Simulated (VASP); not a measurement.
**BeTe: single point with PBEsol**

Slab: BeTe, a slab with vacuum.

```
Be Te
1.0
    -3.85646    0.00000    0.00000
    -1.87391    3.25136    0.00000
     0.00000    0.00000  -18.93483
Be Te
3 3
Direct
  0.69184 0.68893 0.85963
  0.32877 0.41407 0.68844
  0.89797 0.08265 0.52816
  0.72226 0.70731 0.97930
  0.34790 0.40179 0.81001
  0.96842 0.09858 0.65020
```

The cell was built by a generator and needn't be a form met in nature.

```json
{
 "Program": "VASP 6.6.1",
 "Task": "single point",
 "Functional": "PBEsol",
 "Potentials or basis": "VASP PAW PBE potentials, release 64 (Be, Te)",
 "Cutoff": "520 eV",
 "k mesh": "4 × 4 × 1",
 "Occupations": "methfessel-paxton, width 0.15 eV",
 "Spin": "no spin polarisation"
}
```

```yaml
Largest_force: 1.161 eV/Å
Band_gap_on_the_k_mesh: none (metal or under the smearing width)
```

Forces on the atoms (eV/Å):
```
Be  -0.574  0.768  0.439
Be   0.551  0.350 -0.187
Be  -0.051 -0.008  0.472
Te   0.066  0.021 -0.707
Te   0.606 -0.767 -0.625
Te  -0.599 -0.364  0.608
```

Levels at points of the mesh, in eV from the Fermi level:
```tsv
k point	band 10	band 11	band 12	band 13	band 14	band 15
(0.00, 0.00, 0.00)	-0.68	-0.10	1.23	1.36	2.81	3.23
(0.50, 0.00, 0.00)	-1.95	-1.70	0.10	0.48	0.55	2.14
(0.00, 0.50, 0.00)	-2.34	-1.61	0.09	0.12	0.71	1.57
(0.50, 0.50, 0.00)	-1.93	-1.67	-0.02	0.29	0.75	1.84
```

Run time: 58 s on 1 thread of Intel(R) Xeon(R) Platinum 8488C (Sapphire Rapids), on a shared host, peak memory 0.33 GiB.

Caveat: the k mesh is coarse (spacing up to 0.48 Å⁻¹), so the values aren't converged; the PAW data sets were made with another functional, which shifts forces and pressure a little. The run has no spin-orbit coupling, so splittings on Te are missing.
